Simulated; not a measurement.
A free-standing honeycomb monolayer of GaN, relaxed with r2SCAN: 4 runs in a PAW code, each a calculation of independent-particle optics. The sheet's in-plane cell has a = 3.181 Å, b = 3.181 Å (γ = 120.0°), and its outermost atoms lie 0.00 Å apart along the normal. Around Ga lie 3 N at 1.84 Å; around N lie 3 Ga at 1.84 Å. The structure was generated, not taken from experiment, and needn't be the ground state; spin polarisation is off.

```
Ga N
1.0
     3.18064    0.00000    0.00000
    -1.59032    2.75452    0.00000
     0.00000    0.00000   24.60000
Ga N
1 1
Direct
  0.33333 0.66667 0.33333
  0.66667 0.33333 0.33333
```
Periodic in the plane only; c spans the vacuum.

On meshes this coarse, single peaks can be features of the mesh. No local fields, no excitons; the zone sum runs over the cells of the mesh, and ε∞ includes the bands left out of the spectrum. Up to four peaks are listed, those above 15 % of the tallest and inside the complete range; the four can differ from row to row. Rows marked drawn have settings drawn at random (some not listed).

```json
{"functional": "PBE", "k mesh": "9×9×1", "broadening (eV)": "0.1", "scissors (eV)": "0.00", "range (eV)": "0–15", "settings": "chosen", "direct gap on the mesh before scissors (eV)": "2.55", "ε∞ xx": "1.69", "ε∞ yy": "1.69", "ε∞ zz": "1.32", "complete up to (eV)": "15.0", "tallest peaks of mean ε₂ (eV)": "2.70 5.25 7.55 10.60"}
{"functional": "r2SCAN", "k mesh": "9×9×1", "broadening (eV)": "0.1", "scissors (eV)": "0.00", "range (eV)": "0–15", "settings": "chosen", "direct gap on the mesh before scissors (eV)": "2.93", "ε∞ xx": "1.61", "ε∞ yy": "1.61", "ε∞ zz": "1.30", "complete up to (eV)": "15.0", "tallest peaks of mean ε₂ (eV)": "5.75 8.10 11.40 12.20"}
{"functional": "PBE", "k mesh": "9×9×1", "broadening (eV)": "0.1", "scissors (eV)": "1.21 (to HSE06)", "range (eV)": "0–15", "settings": "chosen", "direct gap on the mesh before scissors (eV)": "2.55", "ε∞ xx": "1.58", "ε∞ yy": "1.58", "ε∞ zz": "1.28", "complete up to (eV)": "15.0", "tallest peaks of mean ε₂ (eV)": "3.90 6.45 8.75 11.80"}
{"functional": "LDA", "k mesh": "12×12×1", "broadening (eV)": "0.15", "scissors (eV)": "0.00", "range (eV)": "0.5–15", "settings": "drawn", "direct gap on the mesh before scissors (eV)": "2.59", "ε∞ xx": "1.71", "ε∞ yy": "1.71", "ε∞ zz": "1.32", "complete up to (eV)": "15.0", "tallest peaks of mean ε₂ (eV)": "5.20 7.40 10.60 11.40"}
```

A sheet's ε refers to the whole height of the cell: ε − 1 falls as one over that height, zz lacks the depolarisation, and means are over the plane.

The fundamental gap is indirect (2.32 eV with PBE on 9×9×1); the table holds the direct one.

Time and hardware: 4 timed runs behind this (inputs of 2 atoms) took 17 to 58 s of wall time each, on 4 threads of Arm Neoverse N1. Launch command: `dft run input.yaml --threads 4 --pin off --max-ram 5529MiB --backend cpu --events-out ev --progress --plain --runs-dir out`. The hosts were shared, and the program was a development build.
